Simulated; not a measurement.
Theory: DFT PBE, scalar-relativistic, plane waves, PAW. Each cell gets a short relaxation within its symmetry: 420 eV, a coarse mesh through Γ, smearing of 0.2 eV, at most 16 steps to 0.08 eV/Å and 0.8 GPa. No spin polarisation. Energies are free energies per atom, good to about 0.1 eV/atom between metallic cells, end volumes are rough, and groups of ends are read at 0.1 Å.

Two unrelaxed guesses for ZrC:

Cell 1.

```cif
data_structure
_symmetry_space_group_name_H-M 'P-6m2'
_symmetry_Int_Tables_number 187
_cell_length_a 3.7763
_cell_length_b 3.7763
_cell_length_c 5.0764
_cell_angle_alpha 90.000
_cell_angle_beta 90.000
_cell_angle_gamma 120.000
_cell_volume 62.69
loop_
_atom_site_label
_atom_site_type_symbol
_atom_site_symmetry_multiplicity
_atom_site_Wyckoff_symbol
_atom_site_fract_x
_atom_site_fract_y
_atom_site_fract_z
_atom_site_occupancy
Zr1 Zr 1 b 0.00000 0.00000 0.50000 1
Zr2 Zr 1 c 0.33333 0.66667 0.00000 1
C1 C 2 i 0.66667 0.33333 0.75370 1
```

Cell 2.

```cif
data_structure
_symmetry_space_group_name_H-M 'I4/mmm'
_symmetry_Int_Tables_number 139
_cell_length_a 4.0133
_cell_length_b 4.0133
_cell_length_c 4.2157
_cell_angle_alpha 90.000
_cell_angle_beta 90.000
_cell_angle_gamma 90.000
_cell_volume 67.90
loop_
_atom_site_label
_atom_site_type_symbol
_atom_site_symmetry_multiplicity
_atom_site_Wyckoff_symbol
_atom_site_fract_x
_atom_site_fract_y
_atom_site_fract_z
_atom_site_occupancy
Zr1 Zr 2 a 0.00000 0.00000 0.00000 1
C1 C 2 b 0.00000 0.00000 0.50000 1
```

Q: Compare their energies before and after the relaxation.

A: As given, cell 1 is lower by 0.42 eV/atom. Relaxed, cell 2 is lower by 0.16 eV/atom, so the order turns round. Cell 1 goes from P-6m2 at 15.7 Å³/atom to P6_3/mmc at 13.0 Å³/atom and gains 0.40 eV/atom. Cell 2 goes from I4/mmm at 17.0 Å³/atom to Fm-3m at 13.1 Å³/atom and gains 0.99 eV/atom. The closest pair in cell 1 goes from C–C at 2.50 Å to Zr–C at 2.35 Å. The closest pair in cell 2 goes from Zr–C at 2.11 Å to Zr–C at 2.35 Å. At the end: counting C atoms around Zr (those within 1.25 times the shortest such distance or 1.15 times the sum of covalent radii), cell 1 and cell 2 both have Zr 6.

Of two of the runs behind this (PBE cell relaxation; inputs of 2 to 4 atoms), the shorter took 9.2 s of wall time and the longer 20 s, on one thread of Arm Neoverse V1. Launch command: `dft run input.yaml --threads 1 --pin off --max-ram 2560MiB --backend cpu --events-out ev --progress --plain --runs-dir out`. The hosts were shared, so the times are rough. The program was a development build.
